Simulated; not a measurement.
All numbers below come from DFT PBE, scalar-relativistic, plane waves, PAW. All cells share a 420 eV cutoff and Γ-centred k meshes spaced at most about 0.3 Å⁻¹ (2π included). No spin polarisation.

These are static total energies at zero pressure.

Two relaxed structures of Be3ZnSe4:

A.

Space group Amm2 (No. 38). a = 3.755 Å, b = 7.528 Å, c = 10.676 Å, α = 90.00°, β = 90.00°, γ = 90.00°
| atom | site | symmetry | x | y | z |
| --- | --- | --- | --- | --- | --- |
| Be | 4d | m.. | 0.0000 | 0.2507 | 0.1252 |
| Be | 2b | mm2 | 0.5000 | 0.5000 | 0.3747 |
| Zn | 2b | mm2 | 0.5000 | 0.5000 | 0.8734 |
| Se | 2a | mm2 | 0.0000 | 0.5000 | 0.5001 |
| Se | 4e | m.. | 0.5000 | 0.7370 | 0.2436 |
| Se | 2a | mm2 | 0.0000 | 0.5000 | 0.0141 |

B.

Space group P-4m2 (No. 115). a = 3.747 Å, b = 3.747 Å, c = 10.716 Å, α = 90.00°, β = 90.00°, γ = 90.00°
```
atom  site  symmetry       x       y       z
  Be    2f      2mm.  0.5000  0.5000  0.7374
  Be    1d      -4m2  0.0000  0.0000  0.5000
  Zn    1a      -4m2  0.0000  0.0000  0.0000
  Se    2g      2mm.  0.0000  0.5000  0.8543
  Se    2g      2mm.  0.5000  0.0000  0.6186
```

**Question.** Which placement of the atoms is lower in energy, and by how much?

**Answer.** B is lower, by 10 meV/atom. The two share one framework of sites and differ in which element sits where. A has Be and Zn ordered on zinc blende sites, space group Amm2 (No. 38), 18.9 Å³/atom and a gap of 2.47 eV on its mesh; B has Be and Zn ordered on zinc blende sites, space group P-4m2 (No. 115), 18.8 Å³/atom and a gap of 2.60 eV. Counting Se atoms around Be and Zn (those within 1.25 times the shortest such distance or 1.15 times the sum of covalent radii), A and B both have Be 4, Zn 4. In A, around Be on a site of symmetry m lie 4 Se at 2.22–2.31 Å; around Zn lie 4 Se at 2.40–2.42 Å; Se on a site of symmetry mm2 is surrounded by 4 Be at 2.31 Å; 3 more sites not described. In B, Be on a site of symmetry 2mm has 4 Se at 2.25–2.27 Å; Zn is surrounded by 4 Se at 2.44 Å; around Se on its first site lie 2 Be at 2.25 Å and 2 Zn at 2.44 Å; 2 more sites not described. Both come from invented guesses. The lowest form computed isn't among them: it has Be and Zn ordered on zinc blende sites, space group I-42m (No. 121), 18.8 Å³/atom and lies 6 meV/atom below the best shown.

Kohn–Sham gaps at this level usually fall short of measured ones. Cells relaxed within their symmetry can be saddle points.
